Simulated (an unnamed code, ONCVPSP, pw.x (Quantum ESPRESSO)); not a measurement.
**tantalum (Ta): does the ONCV potential hold in the solid?**

- Element: tantalum (Ta)
- Generator: ONCVPSP 4.0.1.1 (patched build)
- Type: optimised norm-conserving Vanderbilt (ONCV)
- Functional: PBEsol
- Relativity: scalar-relativistic
- Frozen core: [Kr] 4d10 4f14
- Valence charge: 13
- Reference configuration: 5s2 5p6 5d3 (charge +2)
- Partial waves: 5s: rc 1.90 bohr, ncon 4, nbas 7, qcut 7.2 1/bohr, 2 projectors, debl 3.2 Ha; 5p: rc 1.70 bohr, ncon 4, nbas 7, qcut 9.6 1/bohr, 2 projectors, debl 1.9 Ha; 5d: rc 1.75 bohr, ncon 4, nbas 8, qcut 6.5 1/bohr, 2 projectors, debl 2.3 Ha
- Local potential: polynomial inside 1.40 bohr (lpopt 5, dvloc0 -2.5 Ha)
- Core correction: Teter function, fcfact 2.5, rcfact 1.65

In the s channel the program set the typed energies aside and used -3.256, 0.050 Ha. In the p channel the program set the typed energies aside and used -2.020, 0.250 Ha.

Crystal test: fcc Ta in pw.x 7.5, no spin, 14³ k-points, Fermi–Dirac smearing 0.01 Ry, cutoffs 75/300 Ry. The reference is all-electron LAPW (unnamed code) with the same functional, mesh and smearing; V0 and B0 come from Birch–Murnaghan fits to the pressures at five volumes. Errors are pseudo minus all-electron; Δ is the rms difference of the E(V) curves that follow from these fits, minima aligned, over ±6 % about the mean V0. Mesh and smearing are coarse, so the numbers serve the comparison and aren't converged zero-temperature values; the lattice is a test structure that the element need not adopt.

| V (Å³/atom) | P all-electron (GPa) | P pseudo (GPa) |
| --- | --- | --- |
| 17.367 | 10.42 | 4.11 |
| 17.824 | 4.57 | -1.17 |
| 18.281 | -0.64 | -5.87 |
| 18.738 | -5.27 | -10.05 |
| 19.195 | -9.40 | -13.78 |

All-electron: a0 = 4.177 Å (V0 = 18.22 Å³/atom), B0 = 198.7 GPa.

Pseudopotential: mean pressure error (GPa): -5.29; a0 (Å): 4.138; a0 error (%): -0.93; B0 error (%): -0.2; Δ (meV/atom): 22.0. This is a poor potential for the solid.

At the middle volume, how do free energy and pressure move when the wave cutoff is lowered (ecutrho kept at four times it)?

| cutoff (Ry) | shift of F (meV/atom) | shift of P (GPa) |
| --- | --- | --- |
| 34 | +2014.2 | -44.71 |
| 45 | +477.9 | -18.72 |
| 60 | +34.9 | -2.39 |

Input at the middle volume:

```
&control
  calculation='scf', prefix='x', pseudo_dir='./', outdir='./tmp', tstress=.true., disk_io='none'
/
&system
  ibrav=0, nat=1, ntyp=1, ecutwfc=75, ecutrho=300, nbnd=14,
  occupations='smearing', smearing='fd', degauss=0.01
/
&electrons
  conv_thr=1e-09, mixing_beta=0.4, electron_maxstep=70
/
ATOMIC_SPECIES
Ta 1.0 Ta.UPF
CELL_PARAMETERS angstrom
  0.00000000 2.09085212 2.09085212
  2.09085212 0.00000000 2.09085212
  2.09085212 2.09085212 0.00000000
ATOMIC_POSITIONS crystal
Ta 0.0000 0.0000 0.0000
K_POINTS automatic
14 14 14 0 0 0
```

```bash
pw.x < Ta.scf.in > Ta.scf.out
```

Lines of the output:

```
Message from routine setup:
     using ibrav=0 with symmetry is DISCOURAGED, use correct ibrav instead
     lattice parameter (alat)  =       5.5878  a.u.
     unit-cell volume          =     123.3663 (a.u.)^3
     number of electrons       =        13.00
     number of Kohn-Sham states=           14
     kinetic-energy cutoff     =      75.0000  Ry
     charge density cutoff     =     300.0000  Ry
     scf convergence threshold =      1.0E-09
     Exchange-correlation= PBESOL
     number of k points=   104  Fermi-Dirac smearing, width (Ry)=  0.0100
     iteration #  1     ecut=    75.00 Ry     beta= 0.40
     total energy              =    -127.23981044 Ry
     estimated scf accuracy    <       2.54370126 Ry
     iteration #  2     ecut=    75.00 Ry     beta= 0.40
     total energy              =    -127.13350188 Ry
     estimated scf accuracy    <       0.39631501 Ry
     iteration #  3     ecut=    75.00 Ry     beta= 0.40
     total energy              =    -127.21907267 Ry
     estimated scf accuracy    <       0.00370390 Ry
     iteration #  4     ecut=    75.00 Ry     beta= 0.40
     total energy              =    -127.21969289 Ry
     estimated scf accuracy    <       0.00122300 Ry
     iteration #  5     ecut=    75.00 Ry     beta= 0.40
     total energy              =    -127.21993841 Ry
     estimated scf accuracy    <       0.00003281 Ry
     iteration #  6     ecut=    75.00 Ry     beta= 0.40
     total energy              =    -127.21994006 Ry
     estimated scf accuracy    <       0.00000264 Ry
     iteration #  7     ecut=    75.00 Ry     beta= 0.40
     total energy              =    -127.21994053 Ry
     estimated scf accuracy    <       0.00000002 Ry
     iteration #  8     ecut=    75.00 Ry     beta= 0.40
     the Fermi energy is    18.3173 ev
!    total energy              =    -127.21994053 Ry
     estimated scf accuracy    <          7.3E-10 Ry
     smearing contrib. (-TS)   =      -0.00553248 Ry
     The total energy is F=E-TS. E is the sum of the following terms:
     one-electron contribution =     -17.45974190 Ry
     hartree contribution      =      14.76456740 Ry
     xc contribution           =     -26.46625295 Ry
     ewald contribution        =     -98.05298059 Ry
     convergence has been achieved in   8 iterations
          total   stress  (Ry/bohr**3)                   (kbar)     P=      -58.69
     Message from routine punch:
     Nothing written, as per user request (disk_io='none')
```

The run at the middle volume (104 k-points, 8 iterations) took about 11 s on one core of a shared host (AMD EPYC 9R45 96-Core Processor, 96 threads, 376 GiB, load 49).
